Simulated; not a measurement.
Computed with DFT PBE, scalar-relativistic, plane waves, PAW. Settings: cutoff 420 eV, Γ-centred meshes spaced at most about 0.3 Å⁻¹, and about 0.25 Å⁻¹ or finer for metals (2π included), Gaussian smearing. Spin is collinear in cells that carry moments; the others ran without spin or lost their moments.

Each guess is relaxed in cell and atoms at zero pressure, on a coarse mesh first where it starts far from rest and then on a converged one. The steps can't lower the symmetry of the start, but it can rise. Energies are static (0 K, no zero-point motion).

Two unrelaxed guesses for Cd3InO:

A.

```yaml
crystal:
  lattice:
    - [4.63571, 0.00000, 0.00000]
    - [0.00000, 4.63571, 0.00000]
    - [0.00000, 0.00000, 4.63571]
  atoms:
    - { symbol: Cd, position: [0.00000, 0.00000, 0.50000] }
    - { symbol: Cd, position: [0.50000, 0.00000, 0.00000] }
    - { symbol: Cd, position: [0.00000, 0.50000, 0.00000] }
    - { symbol: In, position: [0.00000, 0.00000, 0.00000] }
    - { symbol: O, position: [0.50000, 0.50000, 0.50000] }
```

B.

```yaml
crystal:
  lattice:
    - [4.71883, 0.00000, 0.00000]
    - [0.00000, 4.71883, 0.00000]
    - [0.00000, 0.00000, 4.71883]
  atoms:
    - { symbol: Cd, position: [0.50000, 0.00000, 0.00000] }
    - { symbol: Cd, position: [0.00000, 0.50000, 0.00000] }
    - { symbol: Cd, position: [0.00000, 0.00000, 0.50000] }
    - { symbol: In, position: [0.50000, 0.50000, 0.50000] }
    - { symbol: O, position: [0.00000, 0.00000, 0.00000] }
```

Problem. Which guess leads to the lower structure, and by how much?

Solution. B ends lower, by 0.76 eV/atom. A: Pm-3m at 19.9 Å³/atom → Pm-3m (antiperovskite type) at 32.5 Å³/atom; B: Pm-3m at 21.0 Å³/atom → Pm-3m (antiperovskite type) at 21.1 Å³/atom. Counting Cd or In atoms around O (for each partner element, those within 1.25 times its shortest distance or 1.15 times the sum of covalent radii, where it is the nearest in units of that sum or under 1.3; the shortest distance is added where it exceeds 1.18 times the sum of covalent radii), the end of A has O 12 from 3.9 Å and the end of B has O 6. End of A. Conventional cell: a = 5.459 Å. Cd is surrounded by 2 In at 2.73 Å, 4 O at 3.86 Å and 8 Cd at 3.86 Å; around In lie 6 Cd at 2.73 Å; O has 12 Cd at 3.86 Å (long against covalent radii, as for large ions). End of B. Conventional cell: a = 4.724 Å. Cd is surrounded by 2 O at 2.36 Å, 4 In at 3.34 Å and 8 Cd at 3.34 Å; In has 12 Cd at 3.34 Å; around O lie 6 Cd at 2.36 Å.

Ends held by symmetry can be saddle points. Neither end is the lowest form computed: that has space group Pmmm (No. 47) and lies 110 meV/atom below the better end. The magnetic state reached may not be the lowest. Some types were kept out of the candidates beforehand, so the set may lack a known form.
